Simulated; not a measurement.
# Calculated with an electronic-structure code: CaBeSb, relaxation

Input:

```yaml
crystal:
  lattice:
    - [4.27565468, -0.09489708, 0.03332422]
    - [-2.22001026, 3.72963491, -0.02117956]
    - [0.07494641, -0.01173273, 9.80935854]
  atoms:
    - { symbol: Sb, position: [0.243563, 0.633099, 0.258166] }
    - { symbol: Sb, position: [0.717693, 0.37489, 0.732861] }
    - { symbol: Be, position: [0.246033, 0.619954, 0.713375] }
    - { symbol: Be, position: [0.673188, 0.2831, 0.254378] }
    - { symbol: Ca, position: [0.01292, 0.05328, 0.02518] }
    - { symbol: Ca, position: [0.049645, 0.065225, 0.483563] }
kpoints:
  mp_grid: { grid: [5, 5, 2], shift: [0.5, 0.5, 0.0] }
magnetization:
  spin_polarized: false
scf:
  occupations: { method: methfessel_paxton, width: 0.0401 }
  lower_state_search: "off"
hamiltonian:
  pseudopotentials: { kind: paw }
  xc: r2scan
basis:
  ecutwfc: 500
  fft_grid_basis: typed
relax:
  max_steps: 60
  cell: { p_target: 0.0 }
  f_tol: 0.03
output:
  forces: true
  stress: true
  eigenvalues: true
  populations: true
  elf: true
  write_potential: true
  volumetric_format: npy
  dos:
    e_range: [-12, 8]
    de: 0.05
    projected: { site_lists: { Be: [Be], Ca: [Ca], Sb: [Sb] } }
  bader: false
checkpoint:
  read: saved_state
```

Launch command:

```bash
dft run input.yaml --threads 2 --pin off --max-ram 2560MiB --backend cpu --events-out ev --progress --plain --runs-dir out
```

Origin of the cell: a known structure type with other elements, at an estimated volume, so it need not be a known compound.

The saved state is a converged single point of the same cell.

Steps («new basis» is an SCF on plane waves selected anew at the same cell):

| step | ΔF (meV/atom) | max force component (eV/Å) | P (GPa) | volume (Å³) | SCF iterations | step was |
| --- | --- | --- | --- | --- | --- | --- |
| 1 | 0.0 | 6.642 | 1.62 | 154.35 | 6 | accepted |
| 2 | -412.2 | 2.136 | -0.71 | 143.02 | 8 | accepted |
| 3 | -506.0 | 0.769 | -0.45 | 135.93 | 8 | accepted |
| 4 | -516.2 | 0.195 | 0.92 | 132.23 | 8 | accepted |
| 5 | -516.6 | 0.178 | 0.52 | 133.29 | 8 | accepted |
| 6 | -518.3 | 0.066 | -0.12 | 134.31 | 7 | accepted |
| 7 | -518.4 | 0.012 | -0.01 | 134.07 | 6 | accepted |
| 8 | -518.4 | 0.002 | 0.00 | 134.03 | 9 | accepted |
| 9 | -518.2 | 0.002 | 0.00 | 134.03 | 6 | new basis |

The starting structure.

Space group P1 (No. 1); the run's cell has a = 4.277 Å, b = 4.340 Å, c = 9.810 Å, α = 90.56°, β = 89.11°, γ = 122.04°. Shortest distances: Be–Sb 1.93 Å, Be–Ca 3.06 Å, Ca–Sb 3.09 Å.

The relaxed structure.

Space group Cmc2_1 (No. 36); the run's cell has a = 4.127 Å, b = 4.127 Å, c = 9.048 Å, α = 90.00°, β = 90.00°, γ = 119.58°. Shortest distances: Be–Sb 2.39 Å, Be–Ca 3.24 Å, Ca–Sb 3.27 Å.

```xyz
6
Lattice="4.1273 0.0154 -0.0003 -2.0501 3.5814 0.0004 0.0011 0.0005 9.0481" Properties=species:S:1:pos:R:3 pbc="T T T"
Sb   -0.0444    2.4134    2.1840
Sb    2.0241    1.2189    6.7078
Be   -0.0464    2.4143    6.7822
Be    2.0263    1.2181    2.2585
Ca   -0.0520    0.0190   -0.0649
Ca   -0.0461    0.0161    4.4590
```

| Property | Result |
| --- | --- |
| Free energy lowered by | 518.2 meV/atom |
| Volume change | -13.16 % |
| Final pressure | 0.00 GPa |
| Relaxation steps listed | 9 |
| Formation energy (elements under the same functional, gases as molecules, uncorrected) | -0.551 eV/atom |

Caveats: no spin-orbit coupling, though heavy elements are present; the given cell is far from equilibrium, with atoms too close or a volume far off; the k mesh is coarse if the cell is a metal.

The run took 82 s of wall time on 2 CPU thread(s) of a shared host, from a saved density.
